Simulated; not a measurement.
Computed with DFT PBE, scalar-relativistic, plane waves, PAW. The screen uses 420 eV, coarse Γ-centred meshes (up to 0.6 Å⁻¹ on the start cell), Gaussian smearing of 0.15 eV, tolerances of 0.08 eV/Å and 0.8 GPa and 16 steps at most, with the symmetry of each start kept. No spin polarisation. Energies are free energies per atom, good to about 0.1 eV/atom between metallic cells, end volumes are rough, and groups of ends are read at 0.1 Å.

Two trial cells of Ga2Sn2O3, not yet relaxed:

A.

Space group I2_13 (No. 199). a = 7.720 Å, b = 7.720 Å, c = 7.720 Å, α = 90.00°, β = 90.00°, γ = 90.00°
```
atom  site  symmetry       x       y       z
  Ga    8a       .3. 0.7750  0.2250  0.7250
  Sn    8a       .3. 0.9800  0.4800  0.0200
   O   12b       2.. 0.5000  0.2500  0.7500
```

B.

Space group P6/mmm (No. 191). a = 5.502 Å, b = 5.502 Å, c = 4.544 Å, α = 90.00°, β = 90.00°, γ = 120.00°
```csv
atom,site,symmetry,x,y,z
Ga,2c,-6m2,0.3333,0.6667,0.0000
Sn,2d,-6m2,0.3333,0.6667,0.5000
O,3g,mmm,0.5000,0.0000,0.5000
```

Question: Compare their energies before and after the relaxation.

Answer: As given, A is lower by 4.10 eV/atom. Relaxed, A is lower by 0.61 eV/atom, so the order holds. A goes from I2_13 at 16.4 Å³/atom to I2_13 at 25.7 Å³/atom and gains 0.18 eV/atom. B goes from P6/mmm at 17.0 Å³/atom to P6/mmm at 35.0 Å³/atom and gains 3.67 eV/atom. The closest pair in A goes from Ga–O at 2.14 Å to Sn–O at 2.15 Å. The closest pair in B goes from Sn–O at 1.59 Å to Sn–O at 2.05 Å. At the end: counting O atoms around Ga and Sn (those within 1.25 times the shortest such distance or 1.15 times the sum of covalent radii, 1.27 where that leaves under three; the shortest distance is added where it exceeds 1.18 times the sum of covalent radii), A has Ga 3 from 2.2 Å, Sn 3 and B has Ga 6 from 3.5 Å, Sn 3.

Timing: of two of the runs behind this (PBE cell relaxation; inputs of 7 to 14 atoms), the shorter needed 40 s of wall time and the longer 63 s, on one thread of Arm Neoverse V2. Launch command: `dft run input.yaml --threads 1 --pin off --max-ram 2560MiB --backend cpu --events-out ev --progress --plain --runs-dir out`. The hosts were shared with other jobs. The program was a development build.
